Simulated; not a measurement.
NiF2, settings compared

Run with:

```bash
dft run input.yaml --threads 1 --pin off --max-ram 2560MiB --backend cpu --events-out ev --progress --plain --runs-dir out
```

input.yaml:

```yaml
crystal:
  lattice:
    - [4.72051069, 0.0, 0.0]
    - [0.0, 4.72051069, 0.0]
    - [0.0, 0.0, 3.10303562]
  atoms:
    - { symbol: Ni, position: [0.0, 0.0, 0.0], spin: 1.6 }
    - { symbol: Ni, position: [0.5, 0.5, 0.5], spin: -1.6 }
    - { symbol: F, position: [0.304, 0.304, 0.0] }
    - { symbol: F, position: [0.696, 0.696, 0.0] }
    - { symbol: F, position: [0.804, 0.196, 0.5] }
    - { symbol: F, position: [0.196, 0.804, 0.5] }
kpoints:
  mp_grid: { grid: [4, 4, 6], shift: [0, 0, 0] }
magnetization:
  spin_polarized: true
scf:
  occupations: { method: gaussian, width: 0.0179 }
hamiltonian:
  pseudopotentials: { kind: paw }
  xc: pbesol
basis:
  ecutwfc: 420
output:
  forces: true
  stress: true
  eigenvalues: true
```

Origin of the cell: a known structure type with other elements, at an estimated volume, so it need not be a known compound.

Output of this run (shortened):

```
Pseudopotentials: kind: paw
Pseudopotential: Ni, paw, valence charge 18, recommended cutoff 420 eV (normal), Ni.paw
Pseudopotential: F, paw, valence charge 7, recommended cutoff 420 eV (normal), F.paw
Functional definition: PBEsol
  exchange = pbesol_x
  correlation = pbesol_c
Crystal: 6 atoms, lattice volume = 69.146 Å³
Basis set: ecut = 420 eV, 1363 PW (Γ), exchange–correlation on 64×64×48 points (8 copies of the dense FFT grid, shifted against one another)
Bands: 41, of which v1, the nominal top of the filled ones, is band 32 counted from 1 (31 counted from 0)
Symmetry: 8 space group operations
Space group: Cmmm (ITA 65), of the structure as read, at distance tolerance 4.1e-5 Å
Magnetic group: BNS 136.498 (UNI 1158), of the structure as read, at distance tolerance 4.1e-5 Å
k-points: 28 of 96
[… 7 lines left out …]
Starting moments: Σ|m| = 3.2 μB on 2 of 6 sites
Starting magnetic order: altermagnet, d-wave, planar spin-momentum locking; spin-degenerate planes through Γ normal to [0 1 0], [1 0 0] of the run's lattice
Functional: x = pbesol(κ = 0.804, μ = 0.123457), c = pbesol(β = 0.046)
SCF iter   1: F=—  HF=-14822.305506 eV  Δρ=2.76e-1  dr2=1.32e2  dr2_m=9.29e0  M=-0.000 μB ∫|m|=0.209 μB  defer=1
SCF iter   2: F=—  HF=-14811.870238 eV  Δρ=6.73e-2  dr2=1.94e0  dr2_m=1.69e0  M=0.000 μB ∫|m|=3.267 μB  defer=202
SCF iter   3: F=—  HF=-14810.768147 eV  Δρ=4.94e-2  dr2=1.58e0  dr2_m=9.31e-1  M=0.000 μB ∫|m|=3.291 μB  defer=186
SCF iter   4: F=—  HF=-14810.372100 eV  Δρ=2.18e-2  dr2=4.87e-1  dr2_m=4.99e-2  M=0.000 μB ∫|m|=3.638 μB  defer=186
SCF iter   5: F=—  HF=-14810.266539 eV  Δρ=9.59e-3  dr2=7.24e-2  dr2_m=3.03e-2  M=0.000 μB ∫|m|=3.618 μB  defer=186
[… 3 lines left out …]
SCF iter   9: F=—  HF=-14810.277473 eV  Δρ=2.26e-4  dr2=1.98e-5  dr2_m=1.48e-5  M=0.000 μB ∫|m|=3.623 μB  defer=186
SCF iter  10: F=—  HF=-14810.277474 eV  Δρ=1.04e-4  dr2=1.48e-5  dr2_m=1.94e-7  M=0.000 μB ∫|m|=3.623 μB  defer=186
SCF iter  11: F=—  HF=-14810.277472 eV  Δρ=1.65e-5  dr2=3.70e-7  dr2_m=2.95e-8  M=0.000 μB ∫|m|=3.623 μB  defer=186
SCF iter  12: F=—  HF=-14810.277472 eV  Δρ=9.66e-6  dr2=1.15e-7  dr2_m=1.86e-9  M=0.000 μB ∫|m|=3.623 μB  defer=186
SCF iter  13: F=-14810.277472 eV  HF=-14810.277472 eV  Δρ=5.69e-6  dr2=2.73e-8  dr2_m=3.03e-9  M=0.000 μB ∫|m|=3.623 μB
SCF 1 converged in 13 iterations: F = -14810.277472 eV  dr2 = 2.73e-8
SCF converged after 13 iterations
Magnetization: 0.0000 μB (32.0000 up, 32.0000 down)
Absolute magnetization: 3.6259 μB (∫|ρ↑−ρ↓|, with the PAW one-centre terms)
Spin contamination: 1.8530 ħ² per cell (⟨S²⟩ above its minimum at these occupations)
Per-site moments (μB) at R_I (Å): [(1.585761, 0.837147), (-1.585763, 0.837147), (-0.047142, 0.837147), (-0.047142, 0.837147), (0.047142, 0.837147), (0.047142, 0.837147)]
Free energy (F): -14810.277472 eV
Harris-Foulkes:  -14810.277472 eV  (|F-HF|=2.38e-8)
Internal energy: -14810.277472 eV  (E = F + TS)
E sigma→0 (E₀):  -14810.277472 eV
Fermi energy:    6.910018 eV
--- Per-component energies (eV) ---
  E_band       = -1076.172684
  E_kinetic    = 1368.690393
  E_local      = -11431.533279  (includes V_loc(G=0)·N_el)
  E_nonlocal   = 1587.147257
  E_hartree    = 4666.122827
  E_xc         = -473.407751
  E_vxc        = -611.002242  (∫ρ·V_xc dr)
  E_paw        = -3972.345595  (= ΣΔE_a)
  E_vpaw       = -1321.741333  (= ΣTr[D̂ρ^β])
  E_aug_tail   = 0.009650  (compensation charges beyond the density's cutoff)
  E_ewald      = -6555.525320
  E_core_change = 0.564348  (= ΣΔE_core)
  E_smearing   = -0.000000  (= −TS)
  Σ components = -14810.277472   (vs F -14810.277472, Δ=0.00e0)
[… 2 lines left out …]
  atom   2  Ni     0.000000     0.000000     0.000000
  atom   3  F      0.024992     0.024992     0.000000
  atom   4  F     -0.024992    -0.024992     0.000000
  atom   5  F      0.024983    -0.024983     0.000000
  atom   6  F     -0.024983     0.024983     0.000000
  max |Σ_I F_I| component: 3.47e-18 eV/Å
--- Stress (GPa, compression-positive) ---
       -6.001700      -0.000020       0.000000
       -0.000020      -6.001700       0.000000
        0.000000       0.000000      -7.348341
  P = ⅓ Tr σ = -6.4506 GPa (-64.506 kbar)
```

The same input was run again with these changes:

1. `basis.xc_grid` default → 4; `hamiltonian.hubbard` default → { sites: [{ species: Ni, l: d, u_eff: 3.0 }], double_counting: fll }; `basis.ecutwfc` 420 → "350 eV"
2. `hamiltonian.hubbard` default → { sites: [{ species: Ni, l: d, u_eff: 5.0 }], double_counting: fll }
3. `hamiltonian.xc` pbesol → lda
4. `scf.max_iter` default → 1

```json
{"run": "base", "end": "converged", "SCF iterations": "13", "P (GPa)": "-6.45", "max force component (eV/Å)": "0.025", "moment (μB)": "0.00", "ΔE(σ→0) (meV/atom)": "0"}
{"run": "1", "end": "converged", "SCF iterations": "14", "P (GPa)": "-4.69", "max force component (eV/Å)": "0.027", "moment (μB)": "0.00", "ΔE(σ→0) (meV/atom)": "–"}
{"run": "2", "end": "converged", "SCF iterations": "15", "P (GPa)": "-3.82", "max force component (eV/Å)": "0.015", "moment (μB)": "0.00", "ΔE(σ→0) (meV/atom)": "–"}
{"run": "3", "end": "converged", "SCF iterations": "13", "P (GPa)": "-12.96", "max force component (eV/Å)": "0.067", "moment (μB)": "0.00", "ΔE(σ→0) (meV/atom)": "–"}
{"run": "4", "end": "SCF not converged", "SCF iterations": "1", "P (GPa)": "–", "max force component (eV/Å)": "–", "moment (μB)": "–", "ΔE(σ→0) (meV/atom)": "–"}
```

Energies are compared only where functional, datasets, charge and starting cell are the same.

Not properties of the system: run 1 (too coarse or loose: `basis.ecutwfc` = "350 eV").

Caveats of the base run: one start, so the magnetic state may not be the lowest.

Run 1: the cutoff lies below the datasets' advice.

The base run took 9.1 s on 1 thread of Intel(R) Xeon(R) Platinum 8488C (Sapphire Rapids), with other jobs on the host, peak memory 0.49 GiB, from the program's own first density.
